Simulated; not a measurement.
All numbers below come from DFT PBE, scalar-relativistic, plane waves, PAW. Each cell gets a short relaxation within its symmetry: 420 eV, a coarse mesh through Γ, smearing of 0.2 eV, at most 16 steps to 0.08 eV/Å and 0.8 GPa. No spin polarisation. Energies are free energies per atom, good to about 0.1 eV/atom between metallic cells, end volumes are rough, and groups of ends are read at 0.1 Å.

Two trial cells of NaAg2, not yet relaxed:

A.

```
Na Ag
1.0
     3.21900    0.00000    0.00000
     0.00000    3.21900    0.00000
     0.00000    0.00000   11.46325
Na Ag
2 4
Direct
  0.50000 0.50000 0.33637
  0.50000 0.50000 0.66363
  0.00000 0.00000 0.81518
  0.00000 0.00000 0.18482
  0.00000 0.00000 0.50000
  0.50000 0.50000 0.00000
```

B.

```
Na Ag
1.0
     0.00000    3.05029    3.05029
     3.05029    0.00000    3.05029
     3.05029    3.05029    0.00000
Na Ag
1 2
Cartesian
  0.0000 0.0000 0.0000
  1.5251 1.5251 1.5251
  4.5754 4.5754 4.5754
```

Task: Which is lower as given, and which after relaxing?

Result: As given, A is lower by 0.39 eV/atom. Relaxed, A is lower by 0.37 eV/atom, so the order holds. A goes from P4/mmm at 19.8 Å³/atom to P4/mmm at 20.5 Å³/atom and gains 0.12 eV/atom. B goes from Fm-3m at 18.9 Å³/atom to Fm-3m at 24.1 Å³/atom and gains 0.14 eV/atom. The closest pair in A goes from Na–Ag at 2.86 Å to Ag–Ag at 2.90 Å. The closest pair in B goes from Na–Ag at 2.64 Å to Na–Ag at 2.86 Å. At the end: counting all near atoms (those within 1.25 times the shortest distance at each site; a plus sign parts nearer from farther groups), A has Na 12, Ag 12 and B has Na 8, Ag 4+6.

Of two of the runs behind this (PBE cell relaxation; inputs of 3 to 6 atoms), the shorter needed 13 s of wall time and the longer 63 s, on one thread of Arm Neoverse N1. Launch command: `dft run input.yaml --threads 1 --pin off --max-ram 2560MiB --backend cpu --events-out ev --progress --plain --runs-dir out`. The hosts were shared, so the times are rough. The program was a development build.
